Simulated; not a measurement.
**Mg started in the widest void in rutile TiO2, 73 atoms, charge +1**

The calculation used DFT, r2SCAN, PAW, plane waves.

Input file:

```yaml
crystal:
  lattice:
    - [9.182828, 0.000000, 0.000000]
    - [0.000000, 9.182828, 0.000000]
    - [0.000000, 0.000000, 8.816612]
  atoms:
    - { symbol: Ti, position: [0.994895, 0.000420, 0.006333] }
    - { symbol: Ti, position: [0.018500, 0.004962, 0.334184] }
    - { symbol: Ti, position: [0.993458, 0.000240, 0.661908] }
    - { symbol: Ti, position: [0.985212, 0.495121, 0.002243] }
    - { symbol: Ti, position: [0.004139, 0.490807, 0.333611] }
    - { symbol: Ti, position: [0.984456, 0.495430, 0.665164] }
    - { symbol: Ti, position: [0.510828, 0.996967, 0.005364] }
    - { symbol: Ti, position: [0.485625, 0.992232, 0.333057] }
    - { symbol: Ti, position: [0.509191, 0.996784, 0.660894] }
    - { symbol: Ti, position: [0.519855, 0.501971, 0.002178], spin: 0.125 }
    - { symbol: Ti, position: [0.499847, 0.506276, 0.333765] }
    - { symbol: Ti, position: [0.518833, 0.501818, 0.664993], spin: 0.125 }
    - { symbol: Ti, position: [0.259278, 0.258657, 0.163556] }
    - { symbol: Ti, position: [0.258264, 0.258414, 0.504300] }
    - { symbol: Ti, position: [0.245212, 0.211538, 0.833891], spin: 0.125 }
    - { symbol: Ti, position: [0.245657, 0.738710, 0.163316] }
    - { symbol: Ti, position: [0.244866, 0.738690, 0.503947] }
    - { symbol: Ti, position: [0.258886, 0.785450, 0.833837] }
    - { symbol: Ti, position: [0.747725, 0.245029, 0.172708] }
    - { symbol: Ti, position: [0.745973, 0.243851, 0.496653] }
    - { symbol: Ti, position: [0.752724, 0.245318, 0.834440] }
    - { symbol: Ti, position: [0.758455, 0.753270, 0.171035] }
    - { symbol: Ti, position: [0.756236, 0.751990, 0.494883] }
    - { symbol: Ti, position: [0.751510, 0.751947, 0.832980] }
    - { symbol: O, position: [0.155547, 0.145445, 0.009475] }
    - { symbol: O, position: [0.158488, 0.152342, 0.333501] }
    - { symbol: O, position: [0.155224, 0.146002, 0.658172] }
    - { symbol: O, position: [0.164563, 0.643900, 0.988421] }
    - { symbol: O, position: [0.157168, 0.644225, 0.334001] }
    - { symbol: O, position: [0.164669, 0.643610, 0.678903] }
    - { symbol: O, position: [0.656858, 0.146641, 0.999088] }
    - { symbol: O, position: [0.654967, 0.147930, 0.333511] }
    - { symbol: O, position: [0.656897, 0.146488, 0.668824] }
    - { symbol: O, position: [0.661789, 0.648204, 0.002980] }
    - { symbol: O, position: [0.656348, 0.651494, 0.333039] }
    - { symbol: O, position: [0.662174, 0.647535, 0.664704] }
    - { symbol: O, position: [0.339251, 0.353462, 0.988459], spin: 0.125 }
    - { symbol: O, position: [0.347044, 0.352856, 0.333754] }
    - { symbol: O, position: [0.339611, 0.353300, 0.678979], spin: 0.125 }
    - { symbol: O, position: [0.348912, 0.851166, 0.009355] }
    - { symbol: O, position: [0.345609, 0.844846, 0.333974] }
    - { symbol: O, position: [0.348618, 0.851526, 0.658276] }
    - { symbol: O, position: [0.841816, 0.349682, 0.002956] }
    - { symbol: O, position: [0.847879, 0.345671, 0.334309] }
    - { symbol: O, position: [0.842378, 0.348996, 0.664579] }
    - { symbol: O, position: [0.847285, 0.850631, 0.998593] }
    - { symbol: O, position: [0.849077, 0.849328, 0.334247] }
    - { symbol: O, position: [0.847332, 0.850396, 0.668396] }
    - { symbol: O, position: [0.096952, 0.400033, 0.164529] }
    - { symbol: O, position: [0.096894, 0.400153, 0.503042] }
    - { symbol: O, position: [0.080282, 0.387191, 0.834123] }
    - { symbol: O, position: [0.096254, 0.894996, 0.166239] }
    - { symbol: O, position: [0.096756, 0.895932, 0.501565] }
    - { symbol: O, position: [0.101303, 0.907895, 0.833374] }
    - { symbol: O, position: [0.597414, 0.397270, 0.169271] }
    - { symbol: O, position: [0.597434, 0.397171, 0.498232] }
    - { symbol: O, position: [0.599109, 0.396085, 0.833666], spin: 0.125 }
    - { symbol: O, position: [0.598334, 0.899578, 0.168840] }
    - { symbol: O, position: [0.598276, 0.899496, 0.498723] }
    - { symbol: O, position: [0.597006, 0.895796, 0.833473] }
    - { symbol: O, position: [0.407466, 0.101339, 0.165824] }
    - { symbol: O, position: [0.407804, 0.101949, 0.501161] }
    - { symbol: O, position: [0.402825, 0.089184, 0.833984] }
    - { symbol: O, position: [0.407203, 0.597004, 0.164420] }
    - { symbol: O, position: [0.407251, 0.597149, 0.503018] }
    - { symbol: O, position: [0.423937, 0.609914, 0.833424], spin: 0.125 }
    - { symbol: O, position: [0.905751, 0.097503, 0.168739] }
    - { symbol: O, position: [0.905853, 0.097617, 0.498559] }
    - { symbol: O, position: [0.907130, 0.101334, 0.833918] }
    - { symbol: O, position: [0.906898, 0.600246, 0.169186] }
    - { symbol: O, position: [0.906599, 0.599871, 0.498202] }
    - { symbol: O, position: [0.904879, 0.600841, 0.833921] }
    - { symbol: Mg, position: [0.252112, 0.498571, 0.833614], spin: 0.125 }
  symmetry: { detect: false }
kpoints:
  mp_grid: { grid: [1, 1, 1], shift: [0.25, 0.25, 0.25] }
hamiltonian:
  xc: r2scan
total_charge: 1
magnetization:
  spin_polarized: true
scf:
  occupations: { method: fermi_dirac, width: 0.01 }
output:
  forces: true
  eigenvalues: true
  populations: true
  charged_corrections: { epsilon: 100 }
  eigenstates: { kpoints: [[0.25, 0.25, 0.25]], e_range: [-6.0, 6.0], localisation: true }
```

Launch command:

```sh
dft run in.yaml --threads 8 --pin off --max-ram 118750MiB --runs-dir r --events-out ev --progress --plain --backend cuda --devices 0, --max-vram 170GiB
```

The program printed, less machine lines and repeats, with […] for rows cut from tables:

```
Pseudopotentials: kind: paw
Functional definition: r2SCAN
  parameter k0 = 0.174
  parameter k1 = 0.065
  parameter a1 = 4.9479
  exchange = r2scan_x(k0 = k0, k1 = k1, a1 = a1)
  correlation = r2scan_c
Crystal: 73 atoms, lattice volume = 743.455 Å³
Basis set: ecut = 500 eV, 18861 PW (Γ), exchange–correlation on 288×288×288 points (64 copies of the dense FFT grid, shifted against one another)
Bands: 366, of which v1, the nominal top of the filled ones, is band 293 counted from 1 (292 counted from 0)
Symmetry: 1 space group operations
k-points: 1
Non-local potential: Ti, projectors of the file, l = 0: 3, l = 1: 2, l = 2: 3, l = 3: 1
Non-local potential: O, projectors of the file, l = 0: 2, l = 1: 2, l = 2: 1
Non-local potential: Mg, projectors of the file, l = 0: 3, l = 1: 2, l = 2: 1
PAW form: soft (Blöchl's): semilocal exchange-correlation on the pseudo side does not see the compensation charge
PAW frozen core: Ti, regenerated for the run's functional (the file was generated under x = pbe(κ = 0.804, μ = 0.2195149727645171), c = pbe(β = 0.06672455060314922))
PAW frozen core: O, regenerated for the run's functional (the file was generated under x = pbe(κ = 0.804, μ = 0.2195149727645171), c = pbe(β = 0.06672455060314922))
PAW frozen core: Mg, regenerated for the run's functional (the file was generated under x = pbe(κ = 0.804, μ = 0.2195149727645171), c = pbe(β = 0.06672455060314922))
PAW one-centre angular grid: Ti, 590 points (default); XC on 160 Gauss nodes
PAW one-centre angular grid: O, 302 points (default); XC on 160 Gauss nodes
PAW one-centre angular grid: Mg, 302 points (default); XC on 224 Gauss nodes
Initial density: superposition of atomic densities (chi_scale 0.1, normalization cell, long waves kept (reshape's long-wave potential 0.25 eV rms))
Starting moments: Σ|m| = 1 μB on 8 of 73 sites
Initial wavefunctions: pseudopotential atomic-orbital guess
Functional: x = r2scan, c = r2scan; τ floored in thin density (d = 2e-4 eV/Å³)
SCF iter   1: F=—  HF=-89438.658861 eV  |F-HF|=—  |Δ(HF+E_count)|=         —  Δρ=4.00e-2 (↑3.92e-2 ↓4.00e-2)  dr2=4.85e1  dr2_τ=2.07e0  dr2_m=9.22e-2  M=0.383 μB ∫|m|=0.538 μB  β_m=0.49  ethr=3.10e-3  ⟨swp⟩=5.0  Hψ=2356  notcnv=0  defer=5
Mixer restart at iter 1: flushing history
preconditioner: auto → Kerker (q_TF=auto, 2.621 Å⁻¹)  [metal: Δε(μ)=0.016 eV  Ē_g=10.831 eV  σ=0.010 eV  W_gap=0.38  n_scr=234 (ndim 8)  ℏωp=26.7 eV  f_vac=0.000  D(μ)=42.70/eV (n_scr^D=420)]
spin=Collinear: Kerker preconditioning applied to the charge; magnetization (m = ρ↑ − ρ↓) channel mixes plain (no charge-response kernel on spin).
SCF iter   2: F=—  HF=-89441.006815 eV  |F-HF|=—  |Δ(HF+E_count)|=    2.35e0  Δρ=2.50e-2 (↑2.41e-2 ↓2.50e-2)  dr2=1.81e1  dr2_τ=2.35e-1  dr2_m=4.07e-2  M=0.788 μB ∫|m|=0.894 μB  β_m=0.33  ethr=3.10e-3  ⟨swp⟩=3.0  Hψ=1454  notcnv=0  defer=120  κ⁻¹=1.0e0(r=1)
preconditioner: auto → Resta (q_TF=auto, 2.621 Å⁻¹)  ε∞=7.5  [insulator: Δε(μ)=0.042 eV  Ē_g=10.447 eV  σ=0.010 eV  W_gap=0.78  n_scr=234 (ndim 8)  ℏωp=26.7 eV  f_vac=0.000  D(μ)=20.13/eV (n_scr^D=138)  ε∞_Penn≈7.5]
spin=Collinear: Resta preconditioning applied to the charge; magnetization (m = ρ↑ − ρ↓) channel mixes plain (no charge-response kernel on spin).
SCF iter   3: F=—  HF=-89446.541537 eV  |F-HF|=—  |Δ(HF+E_count)|=    5.53e0  Δρ=1.61e-2 (↑1.61e-2 ↓1.61e-2)  dr2=7.28e0  dr2_τ=8.31e-2  dr2_m=1.68e-2  M=0.937 μB ∫|m|=1.064 μB  β_m=1.00  ethr=3.10e-3  ⟨swp⟩=3.0  Hψ=1339  notcnv=0  defer=120  κ⁻¹=1.1e-1(r=2)
SCF iter   4: F=—  HF=-89449.310151 eV  |F-HF|=—  |Δ(HF+E_count)|=    2.77e0  Δρ=9.40e-3 (↑9.40e-3 ↓9.38e-3)  dr2=2.73e0  dr2_τ=3.01e-2  dr2_m=5.86e-3  M=0.998 μB ∫|m|=1.250 μB  β_m=1.00  ethr=1.24e-3  ⟨swp⟩=3.0  Hψ=871  notcnv=0  defer=116  κ⁻¹=5.0e-2(r=3)
SCF iter   5: F=—  HF=-89449.636626 eV  |F-HF|=—  |Δ(HF+E_count)|=   3.26e-1  Δρ=4.05e-3 (↑4.05e-3 ↓3.72e-3)  dr2=4.88e-1  dr2_τ=5.97e-3  dr2_m=5.24e-3  M=1.000 μB ∫|m|=1.392 μB  β_m=1.00  ethr=4.66e-4  ⟨swp⟩=2.0  Hψ=1204  notcnv=0  defer=116  κ⁻¹=7.4e-3(r=4)
SCF iter   6: F=—  HF=-89449.586111 eV  |F-HF|=—  |Δ(HF+E_count)|=   5.05e-2  Δρ=2.37e-3 (↑2.37e-3 ↓2.37e-3)  dr2=1.41e-1  dr2_τ=2.35e-3  dr2_m=3.02e-4  M=1.000 μB ∫|m|=1.399 μB  β_m=1.00  ethr=8.34e-5  ⟨swp⟩=2.0  Hψ=869  notcnv=0  defer=118  κ⁻¹=2.0e-3(r=5)
SCF iter   7: F=—  HF=-89449.749210 eV  |F-HF|=—  |Δ(HF+E_count)|=         —  Δρ=1.44e-3 (↑1.44e-3 ↓1.11e-3)  dr2=4.01e-2  dr2_τ=5.97e-4  dr2_m=2.00e-3  M=1.000 μB ∫|m|=1.400 μB  β_m=1.00  ethr=2.41e-5  ⟨swp⟩=2.5  Hψ=1347  notcnv=0  defer=118  κ⁻¹=2.0e-3(r=5)
SCF iter   8: F=—  HF=-89449.764353 eV  |F-HF|=—  |Δ(HF+E_count)|=   1.51e-2  Δρ=1.01e-3 (↑1.01e-3 ↓8.60e-4)  dr2=2.32e-2  dr2_τ=2.98e-4  dr2_m=3.65e-4  M=1.000 μB ∫|m|=1.407 μB  β_m=1.00  ethr=6.85e-6  ⟨swp⟩=2.0  Hψ=759  notcnv=0  defer=118  κ⁻¹=2.0e-4(r=6)
SCF iter   9: F=—  HF=-89449.783329 eV  |F-HF|=—  |Δ(HF+E_count)|=   1.90e-2  Δρ=5.58e-4 (↑5.58e-4 ↓4.60e-4)  dr2=5.10e-3  dr2_τ=1.09e-4  dr2_m=5.53e-4  M=1.000 μB ∫|m|=1.412 μB  β_m=1.00  ethr=3.97e-6  ⟨swp⟩=3.0  Hψ=1257  notcnv=0  defer=118  κ⁻¹=7.2e-5(r=7)
SCF iter  10: F=—  HF=-89449.785721 eV  |F-HF|=—  |Δ(HF+E_count)|=   2.39e-3  Δρ=3.40e-4 (↑3.40e-4 ↓2.92e-4)  dr2=2.86e-3  dr2_τ=3.47e-5  dr2_m=7.33e-5  M=1.000 μB ∫|m|=1.410 μB  β_m=1.00  ethr=8.72e-7  ⟨swp⟩=2.0  Hψ=1228  notcnv=0  defer=118  κ⁻¹=2.2e-5(r=8)
SCF iter  11: F=—  HF=-89449.785898 eV  |F-HF|=—  |Δ(HF+E_count)|=   1.78e-4  Δρ=1.58e-4 (↑1.58e-4 ↓1.51e-4)  dr2=5.14e-4  dr2_τ=8.47e-6  dr2_m=4.98e-6  M=1.000 μB ∫|m|=1.413 μB  β_m=1.00  ethr=4.89e-7  ⟨swp⟩=2.0  Hψ=1046  notcnv=0  defer=118  κ⁻¹=7.4e-6(r=8)
SCF iter  12: F=—  HF=-89449.786200 eV  |F-HF|=—  |Δ(HF+E_count)|=   3.02e-4  Δρ=8.86e-5 (↑8.86e-5 ↓7.37e-5)  dr2=1.69e-4  dr2_τ=2.58e-6  dr2_m=4.64e-6  M=1.000 μB ∫|m|=1.412 μB  β_m=1.00  ethr=8.78e-8  ⟨swp⟩=2.0  Hψ=1187  notcnv=0  defer=118  κ⁻¹=5.8e-6(r=8)
SCF iter  13: F=—  HF=-89449.786260 eV  |F-HF|=—  |Δ(HF+E_count)|=   5.97e-5  Δρ=3.87e-5 (↑3.87e-5 ↓3.46e-5)  dr2=3.35e-5  dr2_τ=5.12e-7  dr2_m=9.54e-7  M=1.000 μB ∫|m|=1.412 μB  β_m=1.00  ethr=2.89e-8  ⟨swp⟩=2.0  Hψ=1242  notcnv=0  defer=118  κ⁻¹=5.0e-6(r=8)
SCF iter  14: F=—  HF=-89449.786271 eV  |F-HF|=—  |Δ(HF+E_count)|=   1.17e-5  Δρ=1.91e-5 (↑1.88e-5 ↓1.91e-5)  dr2=7.22e-6  dr2_τ=1.34e-7  dr2_m=4.36e-8  M=1.000 μB ∫|m|=1.412 μB  β_m=1.00  ethr=5.73e-9  ⟨swp⟩=2.5  Hψ=1244  notcnv=0  defer=118  κ⁻¹=2.2e-5(r=8)
SCF iter  15: F=—  HF=-89449.786275 eV  |F-HF|=—  |Δ(HF+E_count)|=   3.59e-6  Δρ=1.06e-5 (↑1.06e-5 ↓1.03e-5)  dr2=2.13e-6  dr2_τ=4.30e-8  dr2_m=8.50e-9  M=1.000 μB ∫|m|=1.411 μB  β_m=1.00  ethr=1.23e-9  ⟨swp⟩=2.5  Hψ=1354  notcnv=0  defer=118  κ⁻¹=1.7e-5(r=8)
SCF iter  16: F=—  HF=-89449.786277 eV  |F-HF|=—  |Δ(HF+E_count)|=   2.11e-6  Δρ=4.66e-6 (↑4.66e-6 ↓4.49e-6)  dr2=4.65e-7  dr2_τ=8.72e-9  dr2_m=5.32e-9  M=1.000 μB ∫|m|=1.411 μB  β_m=1.00  ethr=3.64e-10  ⟨swp⟩=2.0  Hψ=1268  notcnv=0  defer=118  κ⁻¹=5.0e-6(r=8)
SCF iter  17: F=—  HF=-89449.786278 eV  |F-HF|=—  |Δ(HF+E_count)|=   3.36e-7  Δρ=2.36e-6 (↑2.36e-6 ↓2.33e-6)  dr2=9.57e-8  dr2_τ=1.93e-9  dr2_m=2.25e-10  M=1.000 μB ∫|m|=1.411 μB  β_m=1.00  ethr=7.95e-11  ⟨swp⟩=2.0  Hψ=1312  notcnv=0  defer=118  κ⁻¹=1.3e-5(r=8)
SCF iter  18: F=-89449.786278 eV  HF=-89449.786278 eV  |F-HF|=1.00e-8  |Δ(HF+E_count)|=   2.66e-8  Δρ=1.35e-6 (↑1.35e-6 ↓1.26e-6)  dr2=3.39e-8  dr2_τ=7.30e-10  dr2_m=2.07e-10  M=1.000 μB ∫|m|=1.411 μB  ethr=1.64e-11  ⟨swp⟩=9.0  Hψ=2985  notcnv=0
SCF 1 converged in 18 iterations: F = -89449.786278 eV  dr2 = 3.39e-8
  greatest PAW one-centre occupation: 1.000 electrons in one spin orbital (limit 2), on the Ti atom at site 17 (counted from 0), in its partial waves of l = 1
this state was not tested for a lower state beside it, because the mixer in use, unlike msr1, does not test its closes by its own steps (another_mixer; see scf.mixing.algorithm and scf.lower_state_search)
NSCF: frozen V_eff on 1 k-points
SCF converged after 18 iterations
Magnetization: 1.0000 μB (293.0000 up, 292.0000 down)
Absolute magnetization: 1.4075 μB (∫|ρ↑−ρ↓|, with the PAW one-centre terms)
Spin contamination: 0.0023 ħ² per cell (⟨S²⟩ above its minimum at these occupations)
Per-site moments (μB) at R_I (Å): [(0.03504164984870728, 0.7733814892500059), (0.017629083931942124, 0.7699627313580634), (0.02503946170507401, 0.7740150687372453), (0.030045487830222473, 0.7736571194338168), (0.027697465153396692, 0.7873774524415532), (0.023932293642725692, 0.7728592796171645), (0.024276114632587584, 0.7742306611732046), (0.01709890334895395, 0.7700554710496748), (0.0339465792648
Free energy (F): -89449.786278 eV
Harris-Foulkes:  -89449.786278 eV  (|F-HF|=1.00e-8)
Internal energy: -89449.782872 eV  (E = F + TS)
E sigma→0 (E₀):  -89449.784575 eV
Entropy (-TS):   -0.003405 eV (-0.047 meV/atom)
Fermi energy:    11.554064 eV
--- Per-component energies (eV) ---
  E_band       = -5388.977516
  E_kinetic    = 15116.367539
  E_local      = -37962.521429  (includes V_loc(G=0)·N_el)
  E_nonlocal   = 2403.457580
  E_hartree    = 14445.095438
  E_xc         = -5824.148813
  E_vxc        = -8360.496125  (∫ρ·V_xc dr)
  E_paw        = -33269.982006  (= ΣΔE_a)
  E_vpaw       = -6025.092938  (= ΣTr[D̂ρ^β])
  E_aug_tail   = 0.054689  (compensation charges beyond the density's cutoff)
  E_vtau       = 549.055857  (kinetic-family band-sum trace: ∫τ·v_τ [+ j·A + Jᵃ·Aᵃ] dr)
  E_ewald      = -44350.463527
  E_core_change = -7.642344  (= ΣΔE_core)
  E_smearing   = -0.003405  (= −TS)
  E_closure    = 0.000000  (closes the sum)
  E_deformation_potential = 19.363806  (in the stress; not in F)
  Σ components = -89449.786278   (vs F -89449.786278, Δ=0.00e0)
--- Forces (eV/Å), atoms counted from 1 ---
  atom   1  Ti    -0.02507870    -0.01467498     0.00906632
  atom   2  Ti    -0.01948588    -0.01244584    -0.01323706
  atom   3  Ti    -0.01199080    -0.01741400     0.00114324
  atom   4  Ti    -0.02163170     0.00286520     0.03220419
  atom   5  Ti    -0.02376510     0.00560102     0.00111433
  atom   6  Ti    -0.03645535    -0.00333163    -0.03034357
  atom   7  Ti     0.00923100    -0.00679216     0.01390780
  atom   8  Ti     0.02187530     0.00637275     0.00587262
  atom   9  Ti     0.01947131    -0.00327297    -0.00276060
  atom  10  Ti     0.03219915     0.00475048     0.03363666
  atom  11  Ti     0.03105570     0.00485564    -0.00875404
  atom  12  Ti     0.03244188     0.00550266    -0.01381551
  atom  13  Ti    -0.02352073    -0.02044867     0.04345733
  atom  14  Ti    -0.01451675    -0.01553166    -0.04765473
  atom  15  Ti     0.00534072     0.00906664     0.00058347
  atom  16  Ti     0.03025478     0.01527867     0.03836493
  atom  17  Ti     0.04022645     0.01617187    -0.03660945
  atom  18  Ti     0.00868969     0.00254500     0.00365677
  atom  19  Ti    -0.01044294     0.01479586    -0.00183457
  atom  20  Ti    -0.00059117     0.02429554    -0.01296283
  atom  21  Ti    -0.00766293     0.01116064    -0.00785855
  atom  22  Ti    -0.01575425    -0.01434598    -0.00193591
  atom  23  Ti    -0.00600176    -0.01093782     0.00249508
  atom  24  Ti    -0.01379568    -0.00943411     0.01820482
  atom  25  O     -0.00316085    -0.02033224    -0.07722017
  atom  26  O      0.00526324    -0.00414602    -0.00059973
  atom  27  O     -0.01508453    -0.03037946     0.07257014
  atom  28  O      0.01178985    -0.08952775    -0.06610827
  atom  29  O     -0.01581224    -0.02632594    -0.00427700
  atom  30  O      0.00903116    -0.08301825     0.06324303
  atom  31  O     -0.01605770    -0.01867276     0.01029401
  atom  32  O     -0.01682472    -0.02965962    -0.00267928
  atom  33  O     -0.02053339    -0.02487264    -0.00687830
  atom  34  O     -0.00118388    -0.01618522    -0.00779763
  atom  35  O     -0.01789990    -0.00684509     0.01248144
  atom  36  O     -0.00739647    -0.01576949    -0.00817062
  atom  37  O     -0.00936975     0.07508648    -0.05781228
  atom  38  O      0.00612574     0.02372792    -0.01285808
  atom  39  O     -0.01678723     0.07799799     0.06514118
  atom  40  O      0.00988246     0.03102003    -0.07174893
  atom  41  O     -0.00605881     0.00317607    -0.00201048
  atom  42  O      0.00734428     0.03100258     0.06212622
  atom  43  O      0.01831694     0.01123999    -0.00040907
  atom  44  O      0.01396136     0.00395967    -0.00857272
  atom  45  O      0.00824809     0.01822636     0.00635067
  atom  46  O      0.02211346     0.02956035     0.00659022
  atom  47  O      0.02257307     0.02658457    -0.00608784
  atom  48  O      0.02577290     0.03001957    -0.01499937
  atom  49  O      0.00903745    -0.00537584    -0.00092717
  atom  50  O      0.01156905    -0.00610382     0.00120404
  atom  51  O      0.13563133     0.07449717    -0.00310615
  atom  52  O     -0.00435946    -0.01169279    -0.00284193
  atom  53  O     -0.00868868    -0.02042792     0.00869959
  atom  54  O      0.02760443     0.00474284     0.00622767
  atom  55  O     -0.00398860    -0.01436168    -0.01941878
  atom  56  O     -0.00192323    -0.01660748     0.02289516
  atom  57  O      0.02322234     0.00715940    -0.00296671
  atom  58  O      0.00105245    -0.00024005    -0.01576675
  atom  59  O      0.00005136    -0.00218329     0.00973360
  atom  60  O     -0.00175157     0.01146081     0.00764448
  atom  61  O      0.00534992     0.01932569    -0.00207207
  atom  62  O     -0.00489427     0.02554034     0.01201757
  atom  63  O     -0.03586409     0.00998542    -0.00060704
  atom  64  O     -0.01479424     0.00081791     0.00385625
  atom  65  O     -0.01406673     0.00711208    -0.00257567
  atom  66  O     -0.14892949    -0.07217552    -0.00060850
  atom  67  O      0.00154937     0.00676255    -0.01204257
  atom  68  O     -0.00251189     0.00482665     0.01878714
  atom  69  O      0.00728839    -0.00730330    -0.00356563
  atom  70  O      0.01243072    -0.00370365    -0.02143095
  atom  71  O      0.01168841     0.00295046     0.02445369
  atom  72  O     -0.01695380    -0.00073076    -0.01004842
  atom  73  Mg    -0.00211942    -0.00481590     0.00595239
  max |Σ_I F_I| component: 4.14e-5 eV/Å
--- Charged-cell corrections in eV (Makov–Payne, q = +1.000 e, ε = 100.000) ---
  F (periodic)     = -89449.786278  (uncorrected; the corrections below are reported, never added to it)
  E_corr1          = +0.022537  (monopole, q²α_M/2εL)
  F Makov-Payne    = -89449.763740  (F + E_corr1; no measured alignment; for a localised charge, not one spread in a band: unchecked)
--- Band table (eV) ---
  k-point 0 ↑: bands = ["-66.0792", "-49.9009", "-49.9000", "-49.8934", "-49.8891", "-49.8757", "-49.8731", "-49.8721", "-49.8712", "-49.8700", "-49.8686", "-49.8522", "-49.8507", "-49.8470", "-49.8458", "-49.8292", "-49.8224", "-49.8168", "-49.8165", "-49.8076", "-49.8024", "-49.7837", "-49.7826", "-49.6938", "-49.6860", "-31.2530", "-31.2077", "-31.2001", "-25.3822", "-25.3817", "-25.3561", "-25 …
  k-point 0 ↓: bands = ["-66.0790", "-49.8270", "-49.8246", "-49.8227", "-49.8198", "-49.8175", "-49.8153", "-49.8120", "-49.8064", "-49.7959", "-49.7908", "-49.7900", "-49.7884", "-49.7825", "-49.7812", "-49.7797", "-49.7736", "-49.7543", "-49.7518", "-49.7503", "-49.7482", "-49.7480", "-49.7478", "-49.6317", "-49.6233", "-31.2526", "-31.2075", "-31.1999", "-25.3534", "-25.3526", "-25.3073", "-25 …
--- Löwdin populations: 73 sites ---
  site symbol       q [e]    m [muB]
     0     Ti     10.5539     0.0540
     1     Ti     10.5438     0.0274
     2     Ti     10.5508     0.0384
     3     Ti     10.5711     0.0471
     4     Ti     10.5453     0.0424
     5     Ti     10.5687     0.0373
     6     Ti     10.5507     0.0372
     7     Ti     10.5437     0.0266
     8     Ti     10.5536     0.0524
     9     Ti     10.5690     0.0373
    10     Ti     10.5453     0.0420
    11     Ti     10.5713     0.0475
    12     Ti     10.5395     0.0670
    13     Ti     10.5391     0.0671
    14     Ti     10.6136     0.0531
    15     Ti     10.5394     0.0686
    16     Ti     10.5398     0.0685
    17     Ti     10.6142     0.0537
    18     Ti     10.5501     0.0544
[…]
    54      O      6.6792    -0.0049
    55      O      6.6790    -0.0054
    56      O      6.6755    -0.0060
    57      O      6.6666    -0.0053
    58      O      6.6674    -0.0052
    59      O      6.6881    -0.0063
    60      O      6.6786    -0.0049
    61      O      6.6797    -0.0060
    62      O      6.6790    -0.0056
    63      O      6.6792    -0.0063
    64      O      6.6798    -0.0060
    65      O      6.8754    -0.0029
    66      O      6.6676    -0.0053
    67      O      6.6662    -0.0055
    68      O      6.6882    -0.0066
    69      O      6.6792    -0.0053
    70      O      6.6788    -0.0049
    71      O      6.6750    -0.0059
    72     Mg      8.3894     0.0001
  spilling = 0.003462 (of n_electrons = 585.000000)
```

Absolute energies hang on the potentials; compare differences alone.

The atoms are those of an earlier PBEsol relaxation. One k point and one spin start were run, so the state needn't be the lowest, and an added charge can sit in a band of the host.

Time: 7 s of wall time on one NVIDIA GB200 with 8 processor threads, on a host shared with other runs; peak host memory 3 GiB.
